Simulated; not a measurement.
**Impurities on the Na site of rocksalt NaF**

Calculated with an electronic-structure code (density functional theory, PAW, plane waves); no spin–orbit coupling unless a column names it. One impurity in a supercell of 64 atoms, the single k point (¼, ¼, ¼) without its symmetry partners; each charge state relaxed with PBEsol, HSE06 on those atoms; monopole and alignment terms included (assumed dielectric constant 5.1). Levels count from the host's valence top; its HSE06 gap is 8.50 eV. The valence top and gap of the host come from its small cell on a dense mesh, with the band extrema sought between the mesh points, lined up by the mean potential. Formation energies are for the neutral cell against the elements.

```tsv
impurity	charges by HSE06	PBEsol levels (eV)	HSE06 levels (eV)	HSE06 formation energy, q = 0 (eV)
Ga	+2, +1, 0	(+2/0) 3.56	(+2/0) 5.25	3.29
In	+2, +1, 0	(+2/0) 3.39	?	?
Mn	+1, −1	(+1/0) 6.04*; (0/−1) 6.74*§	(+1/−1) 8.45†	–
Mo	+2, +1, 0	(+2/+1) 4.55*; (+1/0) 6.02*; (0/−1) 6.87*	(+2/+1) 6.00; (+1/0) 7.83	7.63
W	+2, +1, 0, −1	(+2/+1) 5.11*; (+1/0) 5.93*; (0/−1) 6.69*	(+2/+1) 6.69; (+1/0) 7.96; (0/−1) 8.51	10.13
```

The PBEsol gap is 6.20 eV. † a charge between the two is missing here: a level only if that charge is never the lowest. § an open d shell whose lowest run started at low spin or without spin. * one of the states holds its charge in a band of the host.

Estimate what HSE06 gives for In.

In the rows shown HSE06 puts a level 1.73 eV above PBEsol on average (from 1.45 to 2.04). The runs gave: levels (+2/0) 5.09 eV; formation energy 3.61 eV.

Marked levels aside, and among the charges listed, which impurities put an HSE06 level deep in the gap, over 0.25 eV from both edges?

Ga (+2/0) at 5.25 eV, In (+2/0) at 5.09 eV, Mo (+2/+1) at 6.00 eV, Mo (+1/0) at 7.83 eV, W (+2/+1) at 6.69 eV, W (+1/0) at 7.96 eV. A missing neighbouring charge can remove a level.

Which neutral impurity costs least, and which most, against the elements?

Ga least (3.29 eV), W most (10.13 eV). Growth conditions shift each value by chemical potentials that competing compounds bound.

Levels near an edge or beyond it may be shallow or unbound states, which a cell of this size at one k point can't place; PBEsol levels can also lie there because its gap is too small. HSE06 on PBEsol atoms lacks the distortion that can trap a hole or an electron here. States run without spin whose shell looked open are left out.

Ga and In go straight from neutral to +2, with +1 never the lowest charge: on a Na⁺ site this is the step from M⁺ (ns²) to M³⁺ (ns⁰), skipping the unpaired s¹ ion. Such negative-U behaviour is typical of group 13, since fluoride relaxation around the small trivalent ion outweighs the cost of removing the second electron. The slightly lower In level, 5.09 against 5.25 eV, fits the greater stability of the monovalent state down the group.

Mo and W instead lose d electrons one at a time, from levels high in the gap, so their monovalent ions are strongly reducing. W lies above Mo in both steps, as expected for the more extended, relativistically destabilised 5d shell. Their large formation energies probably reflect both this unfavourable oxidation state and the strong d bonding lost on leaving the metal. Because charges above +2 weren't computed, the results don't show whether Mo or W would oxidise further at low Fermi levels.

Timing: 61 timed runs behind this took 0.2 s to 4 min of wall time each (median 11 s), on 2 to 8 threads of Arm Neoverse V2 (where recorded), plus one NVIDIA GB200 or GB300 GPU for 42 of the runs. Among them: PBEsol single point (10 runs), 0.2 to 20 s each on 2 to 8 threads, plus one NVIDIA GB300 GPU for 3 of the runs; PBEsol relaxation (15 runs, 64 atoms), 3.5 to 42 s each on one NVIDIA GB200 or GB300 GPU, with 8 threads; HSE06 single point (25 runs), 4.3 s to 4 min each on 2 to 8 threads, plus one NVIDIA GB200 or GB300 GPU for 18 of the runs. This isn't a like-for-like benchmark. Some machines were shared, so the times are rough. The program was a development build.
